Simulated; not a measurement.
MgSe built on the wurtzite prototype at its r2SCAN geometry, run in a plane-wave code at 4 levels of theory. Non-magnetic throughout. Whether this structure exists isn't addressed.

The LDA input:
```yaml
crystal:
  lattice:
    - [4.2228066797, 0.0, 0.0]
    - [-2.1114033399, 3.6570578599, 0.0]
    - [0.0, 0.0, 6.8121621363]
  atoms:
    - { symbol: Mg, position: [0.3333333333, 0.6666666667, -0.0019100016] }
    - { symbol: Mg, position: [0.6666666667, 0.3333333333, 0.4980899984] }
    - { symbol: Se, position: [0.3333333333, 0.6666666667, 0.3769100016] }
    - { symbol: Se, position: [0.6666666667, 0.3333333333, 0.8769100016] }
kpoints:
  mp_grid: { grid: [12, 12, 4] }
  band_path:
    path:
      - [0.0, 0.0, 0.0]
      - [0.5, 0.0, 0.0]
      - [0.3333333333, 0.3333333333, 0.0]
      - [0.0, 0.0, 0.5]
      - [0.5, 0.0, 0.5]
      - [0.3333333333, 0.3333333333, 0.5]
    npoints: 1
hamiltonian:
  xc: lda
scf:
  occupations: { method: fixed }
  n_extra_bands: 5
output:
  forces: true
  stress: true
  eigenvalues: true
  write_density: true
  write_potential: true
  elf: true
  volumetric_format: npy
```

Main results, then, where recorded, the levels near the gap in eV from the Fermi energy (columns number the bands from 0), one row a point of the path (Γ, M, K, A, L, H):
```
Crystal: 4 atoms, lattice volume = 105.201 Å³
Symmetry: 12 space group operations
Space group: P63mc (ITA 186)
```
```
Basis set: ecut = 420 eV, 2033 PW (Γ)
k-points: 57 of 576 (time reversal used)
SCF converged after 6 iterations
Free energy (F): -14574.672315 eV
Fermi energy:    3.974096 eV
--- Forces (eV/Å), atoms counted from 1 ---
  atom   1  Mg      0.00000      0.00000    -0.00044
  atom   2  Mg      0.00000      0.00000    -0.00044
  atom   3  Se      0.00000      0.00000      0.00044
  atom   4  Se      0.00000      0.00000      0.00044
--- Stress (GPa, compression-positive) ---
       -1.807727       0.000000       0.000000
        0.000000      -1.807727       0.000000
        0.000000       0.000000      -1.823609
  P = ⅓ Tr σ = -1.8130 GPa (-18.130 kbar)
```
```tsv
band_23	band_24	band_25	band_26	band_27	band_28
-0.069	-0.069	0.000	2.388	3.713	6.668
-1.229	-0.976	-0.442	3.999	4.502	4.986
-1.393	-1.393	-1.378	4.217	6.642	6.694
-0.300	-0.300	-0.300	3.952	3.952	6.805
-0.875	-0.855	-0.855	3.867	3.867	5.446
-2.004	-0.565	-0.565	4.862	4.862	5.822
```

With LDA the gap is 2.39 eV and direct, at Γ.

Q: In the first input these blocks are replaced (the band path and keys that only write files left aside):
```yaml
hamiltonian:
  xc: pbe
scf:
  occupations: { method: fixed }
  n_extra_bands: 10
magnetization:
  noncollinear: true
  spin_orbit: true
```
What comes out?

A:
```
Basis set: ecut = 420 eV, 2033 PW (Γ)
k-points: 57 of 576 (time reversal used)
SCF converged after 8 iterations
Free energy (F): -14791.204308 eV
Fermi energy:    4.333186 eV
--- Forces (eV/Å), atoms counted from 1 ---
  atom   1  Mg      0.00000      0.00000    -0.00344
  atom   2  Mg      0.00000      0.00000    -0.00344
  atom   3  Se      0.00000      0.00000      0.00339
  atom   4  Se      0.00000      0.00000      0.00339
--- Stress (GPa, compression-positive) ---
        1.142004       0.000000       0.000000
        0.000000       1.142004       0.000000
        0.000000       0.000000       1.102216
  P = ⅓ Tr σ = 1.1287 GPa (11.287 kbar)
```
```tsv
band_46	band_47	band_48	band_49	band_50	band_51	band_52	band_53	band_54	band_55	band_56	band_57
-0.417	-0.417	-0.050	-0.050	0.000	0.000	2.555	2.555	3.816	3.816	6.696	6.696
-1.306	-1.306	-1.079	-1.079	-0.523	-0.523	4.072	4.072	4.573	4.573	5.056	5.056
-1.550	-1.550	-1.515	-1.425	-1.372	-1.372	4.286	4.286	6.637	6.702	6.705	6.705
-0.521	-0.521	-0.283	-0.283	-0.283	-0.283	4.071	4.071	4.071	4.071	6.867	6.867
-1.064	-1.064	-0.852	-0.852	-0.852	-0.852	3.955	3.955	3.955	3.955	5.484	5.484
-1.989	-1.989	-0.693	-0.693	-0.626	-0.626	4.923	4.923	4.927	4.927	5.855	5.855
```
The PBE+SOC gap is direct at Γ: 2.55 eV. The mean pressure is +1.13 GPa (compression positive), so PBE+SOC would enlarge the cell's volume.

r2SCAN. Against the first input these blocks differ (the band path and keys that only write files left aside):
```yaml
hamiltonian:
  xc: r2scan
```

```
Basis set: ecut = 500 eV, 2707 PW (Γ)
k-points: 57 of 576 (time reversal used)
SCF converged after 6 iterations
Free energy (F): -14814.957601 eV
Fermi energy:    3.920517 eV
--- Forces (eV/Å), atoms counted from 1 ---
  atom   1  Mg      0.00000      0.00000      0.00010
  atom   2  Mg      0.00000      0.00000      0.00010
  atom   3  Se      0.00000      0.00000    -0.00034
  atom   4  Se      0.00000      0.00000    -0.00034
--- Stress (GPa, compression-positive) ---
       -0.008440       0.000000       0.000000
        0.000000      -0.008440       0.000000
        0.000000       0.000000       0.005085
  P = ⅓ Tr σ = -0.0039 GPa (-0.039 kbar)
```
```tsv
band_23	band_24	band_25	band_26	band_27	band_28
-0.072	-0.072	0.000	3.352	4.609	7.428
-1.229	-0.948	-0.442	4.722	5.224	5.743
-1.374	-1.371	-1.371	4.819	7.317	7.574
-0.302	-0.302	-0.302	4.852	4.852	7.611
-0.873	-0.844	-0.844	4.601	4.601	6.213
-1.987	-0.563	-0.563	5.677	5.677	6.465
```

r2SCAN gives a direct gap of 3.35 eV at Γ. The mean stress is close to zero (0.00 GPa).

Q: Another run on the same cell gave
```
Basis set: ecut = 420 eV, 2033 PW (Γ)
k-points: 21 of 144 (time reversal used)
hybrid outer 1: dexx = +8.403e-3 eV, tail = 1.06e-4 eV
hybrid outer 2: dexx = +4.459e-7 eV, tail = 3.51e-8 eV, Δε = 1.95e-3 eV, ΔF = 6.56e-4 eV/Å
hybrid SCF converged: 2 outer / 11 inner (+2 warm-up)
Free energy (F): -14794.798687 eV
Fermi energy:    3.580833 eV
--- Forces (eV/Å), atoms counted from 1 ---
  atom   1  Mg      0.00000      0.00000    -0.00275
  atom   2  Mg      0.00000      0.00000    -0.00275
  atom   3  Se      0.00000      0.00000      0.00278
  atom   4  Se      0.00000      0.00000      0.00278
--- Stress (GPa, compression-positive) ---
        0.159986       0.000000       0.000000
        0.000000       0.159986       0.000000
        0.000000       0.000000       0.114500
  P = ⅓ Tr σ = 0.1448 GPa (1.448 kbar)
```
```tsv
band_23	band_24	band_25	band_26	band_27	band_28
-0.073	-0.073	0.000	3.635	4.915	7.875
-1.324	-1.016	-0.478	5.102	5.640	6.152
-1.478	-1.478	-1.470	5.277	7.820	8.002
-0.325	-0.325	-0.325	5.187	5.187	8.068
-0.940	-0.908	-0.908	4.988	4.988	6.602
-2.120	-0.610	-0.610	6.037	6.037	6.962
```
Which level of theory and mesh gave it?

A: It is HSE06, judged by the exchange loop and the size of the gap (a near hybrid could fit too), on 6×6×4; the blocks that differ from the first input, but for the band path:
```yaml
kpoints:
  mp_grid: { grid: [6, 6, 4] }
hamiltonian:
  xc: hse06
```
The HSE06 gap is direct at Γ: 3.63 eV. The mean stress, +0.1 GPa, is small, and the program warns that its thresholds are loose for a hybrid's stress.

The hybrids run on coarser meshes, which limits their stresses and small splittings of levels.

Totals of different functionals, or with and without spin-orbit coupling, can't be compared.

Only the levels marked +SOC include spin-orbit coupling.

The meshes of the hybrids are coarse, so their gaps aren't converged to the digits shown.

Run times: 7 timed runs behind this (inputs of 4 atoms) needed 19 s to 4.3 min of wall time each (median 40 s), on 2 threads of Arm Neoverse N1. For example: LDA single point, 19 s; PBE relaxation, 25 s; PBE band structure, 29 s; r2SCAN single point, 40 s; r2SCAN relaxation, 45 s; HSE06 single point, 4.3 min. Launch command: `dft run input.yaml --threads 2 --pin off --max-ram 2211MiB --backend cpu --events-out ev --progress --plain --runs-dir out`. Each time covers all that its run computed. The hosts were shared with other jobs. The program was a development build.
